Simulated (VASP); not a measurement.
Set up this calculation in VASP 6.6.1, as the native input.

```
Task                   : relaxation of cell and atoms
Functional             : PBE
Potentials or basis    : VASP PAW PBE potentials, release 64 (Zn, Te, O)
Cutoff                 : 520 eV
k mesh                 : 4 × 4 × 1
Occupations            : gaussian, width 0.15 eV
Spin                   : no spin polarisation
Further INCAR settings : PREC = Normal; ALGO = Fast; EDIFF = 0.0001; IBRION = 2; EDIFFG = -0.08; NSW = 24; ISIF = 3
```

The structure of Zn4Te3O lies in POSCAR:

```
Zn4Te3O
1.0
    3.1483550200      0.0000000000      0.0000000000
    0.0000000000      3.1483550200      0.0000000000
    0.0000000000      0.0000000000     15.4756134600
Zn Te O
4 3 1
Direct
    0.0000000000      0.0000000000      0.8634241200
    0.0000000000      0.0000000000      0.1365758800
    0.0000000000      0.0000000000      0.3780686600
    0.0000000000      0.0000000000      0.6219313400
    0.5000000000      0.5000000000      0.2561091800
    0.5000000000      0.5000000000      0.5000000000
    0.5000000000      0.5000000000      0.7438908200
    0.5000000000      0.5000000000      0.0000000000
```

The cell was built by a generator and needn't be a form met in nature.

These files were run (other wordings do the same):

INCAR

```
  ALGO = Fast
  EDIFF = 1E-4
  EDIFFG = -0.08
  ENCUT = 520
  GGA = PE
  IBRION = 2
  ISIF = 3
  ISMEAR = 0
  LASPH = T
  LCHARG = F
  LREAL = F
  LWAVE = F
  NELM = 60
  NSW = 24
  PREC = Normal
  SIGMA = 0.15
```

KPOINTS

```
k-points
0
Gamma
  4 4 1
```

Potentials or basis: VASP PAW PBE potentials, release 64 (Zn, Te, O).

Command:

```console
$ cat potpaw_PBE.64/Zn/POTCAR potpaw_PBE.64/Te/POTCAR potpaw_PBE.64/O/POTCAR > POTCAR
$ mpirun -np 1 vasp_std > vasp.out
```

It gave:

```json
{
  "Relaxed volume": "19.83 Å³/atom",
  "Relaxed cell": "a = 3.165 Å, b = 3.165 Å, c = 15.837 Å, α = 90.00°, β = 90.00°, γ = 90.00°",
  "Space group after relaxing (to 0.05 Å)": "P4/mmm (No. 123)",
  "Energy gained by relaxing": "490.5 meV/atom",
  "Ionic steps": "23",
  "Pressure after relaxing": "-0.2 GPa",
  "Largest force after relaxing": "0.059 eV/Å",
  "Band gap on the k mesh": "none (metal or under the smearing width)"
}
```

Caveat: the k mesh is coarse (spacing up to 0.50 Å⁻¹), so the values aren't converged.

It took 5.8 min on 1 thread of Intel(R) Xeon(R) Platinum 8488C (Sapphire Rapids), on a shared host, peak memory 0.19 GiB.
